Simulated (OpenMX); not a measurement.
Runs of OpenMX 3.8.5 on NbW. It takes space group I4/mmm (No. 139, tetragonal). The conventional cell has a = 3.638 Å, b = 3.638 Å, c = 5.359 Å, α = 90.00°, β = 90.00°, γ = 90.00°. Nb (site symmetry 4/mmm) is surrounded by 6 W at 2.57 to 2.68 Å. W (site symmetry 4/mmm) has 6 Nb at 2.57 to 2.68 Å as nearest neighbours. The cell was built by a generator and needn't be a form met in nature.

| cell | gap on the mesh (eV) | pressure (GPa) |
| --- | --- | --- |
| I4/mmm, 17.73 Å³/atom | none | 18.8 |
| I4/mmm, 18.47 Å³/atom | none | (a) |
| Fm-3m, 19.23 Å³/atom | none | 1.4 |
| I4/mmm, 20.8 Å³/atom | none | (b) |
| I4/mmm, 20.01 Å³/atom | none | -4.9 |

Alike in all rows: task single point; level PBE; potentials or basis OpenMX 2013 PBE set, Nb7.0-s3p2d2, W7.0-s3p2d2f1, grid cutoff 400 Ry; no spin polarisation; k mesh 7 × 7 × 7; smearing fermi-dirac 0.05 eV.

Question: Fill in the values left out.

Answer: (a) 9.1; (b) -10.1.

Caveats: the basis of atomic orbitals isn't converged, which shifts pressures, moduli and gaps.

A k mesh can miss the band edges, and the runs leave out spin-orbit coupling on Nb, W.

A gap of «none» marks a metal or a gap under the smearing width.

Run times: 5 timed runs behind this (PBE single point; inputs of 2 atoms) took 2.3 to 2.7 min of wall time each (median 2.6 min), on one thread of Arm Neoverse N1. Launch command: `openmx NbW.dat -nt 1 > NbW.std`. The hosts were shared with other jobs.
